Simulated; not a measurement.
Level of theory: DFT PBE, scalar-relativistic, plane waves, PAW. Settings: cutoff 420 eV, Γ-centred meshes spaced at most about 0.3 Å⁻¹, and about 0.25 Å⁻¹ or finer for metals (2π included), Gaussian smearing. No spin polarisation.

Each guess is relaxed in cell and atoms at zero pressure, on a coarse mesh first where it starts far from rest and then on a converged one. The steps can't lower the symmetry of the start, but it can rise. Energies are static (0 K, no zero-point motion).

Two unrelaxed guesses for AlGa2N2:

A.

```yaml
crystal:
  lattice:
    - [-1.91289, 1.91289, 4.69980]
    - [1.91289, -1.91289, 4.69980]
    - [1.91289, 1.91289, -4.69980]
  atoms:
    - { symbol: Al, position: [0.00000, 0.00000, 0.00000] }
    - { symbol: Ga, position: [0.75000, 0.25000, 0.50000] }
    - { symbol: Ga, position: [0.25000, 0.75000, 0.50000] }
    - { symbol: N, position: [0.38800, 0.38800, 0.00000] }
    - { symbol: N, position: [0.61200, 0.61200, 0.00000] }
```

B.

```yaml
crystal:
  lattice:
    - [3.95367, 0.00000, 0.00000]
    - [0.00000, 3.95367, 0.00000]
    - [0.00000, 0.00000, 5.32566]
  atoms:
    - { symbol: Al, position: [0.00000, 0.00000, 0.00000] }
    - { symbol: Ga, position: [0.50000, 0.50000, 0.19907] }
    - { symbol: Ga, position: [0.50000, 0.50000, 0.80093] }
    - { symbol: N, position: [0.00000, 0.50000, 0.50000] }
    - { symbol: N, position: [0.50000, 0.00000, 0.50000] }
```

Question: Where do they end, and which end is lower?

Answer: A ends lower, by 0.76 eV/atom. A: I4/mmm at 13.8 Å³/atom → I4/mmm at 15.9 Å³/atom; B: P4/mmm at 16.6 Å³/atom → P4/mmm at 13.4 Å³/atom. Counting N atoms around Al and Ga (those within 1.25 times the shortest such distance or 1.15 times the sum of covalent radii, 1.27 where that leaves under three; the shortest distance is added where it exceeds 1.18 times the sum of covalent radii), the end of A has Al 2, Ga 4 and the end of B has Al 8 from 3.1 Å, Ga 4. End of A. Conventional cell: a = 4.142 Å, c = 9.296 Å. Al has 2 N at 1.84 Å; Ga is surrounded by 4 N at 2.13 Å; around N lie 1 Al at 1.84 Å and 4 Ga at 2.13 Å. End of B. Conventional cell: a = 3.680 Å, c = 4.962 Å. Around Al lie 8 Ga at 2.90 Å and 8 N at 3.09 Å; Ga has 4 N at 2.20 Å, 2 Ga at 2.42–2.54 Å and 4 Al at 2.90 Å; N has 4 Ga at 2.20 Å, 4 N at 2.60 Å and 4 Al at 3.09 Å.

Ends held by symmetry can be saddle points. Neither end is the lowest form computed: that has space group R-3m (No. 166) and lies 0.33 eV/atom below the better end. Even the lowest of the cells shown lies +0.35 eV/atom against the elements. In I4/mmm, P4/mmm an odd number of electrons in the primitive cell allows no gap without spin; a larger cell or a magnetic state could open one. Some types were kept out of the candidates beforehand, so the set may lack a known form.
